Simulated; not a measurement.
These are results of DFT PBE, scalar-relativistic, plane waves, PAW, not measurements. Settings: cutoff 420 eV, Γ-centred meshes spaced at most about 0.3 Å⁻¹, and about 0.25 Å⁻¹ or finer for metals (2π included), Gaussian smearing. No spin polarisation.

Temperature and zero-point effects are left out.

**Question.** Which of these relaxed structures of SnAs₂ is the lowest in energy?
A.

```cif
data_structure
_symmetry_space_group_name_H-M 'I4/mmm'
_symmetry_Int_Tables_number 139
_cell_length_a 3.5741
_cell_length_b 3.5741
_cell_length_c 10.6195
_cell_angle_alpha 90.000
_cell_angle_beta 90.000
_cell_angle_gamma 90.000
_cell_volume 135.65
loop_
_atom_site_label
_atom_site_type_symbol
_atom_site_symmetry_multiplicity
_atom_site_Wyckoff_symbol
_atom_site_fract_x
_atom_site_fract_y
_atom_site_fract_z
_atom_site_occupancy
Sn1 Sn 2 a 0.00000 0.00000 0.00000 1
As1 As 4 e 0.00000 0.00000 0.30060 1
```

B.

```cif
data_structure
_symmetry_space_group_name_H-M 'R-3m:H'
_symmetry_Int_Tables_number 166
_cell_length_a 5.2518
_cell_length_b 5.2518
_cell_length_c 8.5425
_cell_angle_alpha 90.000
_cell_angle_beta 90.000
_cell_angle_gamma 120.000
_cell_volume 204.05
loop_
_atom_site_label
_atom_site_type_symbol
_atom_site_symmetry_multiplicity
_atom_site_Wyckoff_symbol
_atom_site_fract_x
_atom_site_fract_y
_atom_site_fract_z
_atom_site_occupancy
Sn1 Sn 3 b 0.33333 0.66667 0.16667 1
As1 As 6 c 0.33333 0.66667 0.50501 1
```

**Answer.** B. The other, A, lies 15 meV/atom higher. Forms: B R-3m; A MoSi2 (C11b) type, I4/mmm. Counting As atoms around Sn (those within 1.25 times the shortest such distance or 1.15 times the sum of covalent radii; the shortest distance is added where it is long for a bond): B has Sn 8; A has Sn 10 from 3.2 Å. Both come from invented guesses. The lowest form computed isn't among them: it has space group R3m (No. 160), 24.1 Å³/atom and lies 47 meV/atom below the best shown. Even the lowest of the cells shown lies +0.17 eV/atom against the elements.

The k mesh leaves some 4 meV/atom of noise in the energy of each metallic cell. Cells relaxed within their symmetry can be saddle points. Some candidate types were left out of the draw beforehand, so a known form may be missing.
